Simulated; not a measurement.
The system is CuO.

```xyz
4
Lattice="3.1755 0.0000 0.0000 0.0000 3.1755 0.0000 0.0000 0.0000 4.6495" Properties=species:S:1:pos:R:3 pbc="T T T"
Cu    0.0000    0.0000    0.0000
Cu    1.5877    1.5877    0.0000
O     1.5877    0.0000    1.2414
O     0.0000    1.5877    3.4081
```

The cell was built by a generator and needn't be a form met in nature.

Program: an electronic-structure code. Alike in all runs: potentials or basis built-in PAW; no spin polarisation; cell as given; k mesh 8 × 8 × 6; smearing fermi-dirac 0.05 eV.

Order these runs on this cell by their pressure, lowest first.
A. level RPBE; cutoff (eV) 420; points for each segment of the path 14
B. level LDA; cutoff (eV) 420
C. level PBE+U; U Cu d U = 5.3 eV; cutoff (eV) 420; points for each segment of the path 14; hubbard projectors ortho-atomic (the default); double counting fll (the default)
D. level PBE; cutoff (eV) 300
E. level r2SCAN+U; U Cu d U = 5.3 eV; cutoff (eV) 500; points for each segment of the path 14; hubbard projectors ortho-atomic (the default); double counting fll (the default)

B (3.9 GPa), E (12.6 GPa), D (16.0 GPa), C (19.0 GPa), A (21.5 GPa).

Caveats: the run has no spin polarisation; the PAW data sets come from PBE, with cores solved anew for the run's functional, which leaves a small shift of forces and pressure (some runs); U without spin polarisation on a metal has little footing (some runs); so large a pressure means that the cell lies far from this level's equilibrium, or that cutoff or potentials fall short (some runs); the pressure holds a Pulay correction of +36.9 GPa for the finite cutoff (some runs).

Timing: 5 timed runs behind this (inputs of 4 atoms) took 1.5 to 13 s of wall time each (median 5 s), on 2 threads of Arm Neoverse V1 or Arm Neoverse V2. Of these: PBE single point, 1.5 s; RPBE band structure, 5 s; PBE+U band structure, 8 s; r2SCAN+U band structure, 13 s. The times give a sense of scale, and aren't a controlled comparison. The hosts were shared, and the program was a development build.
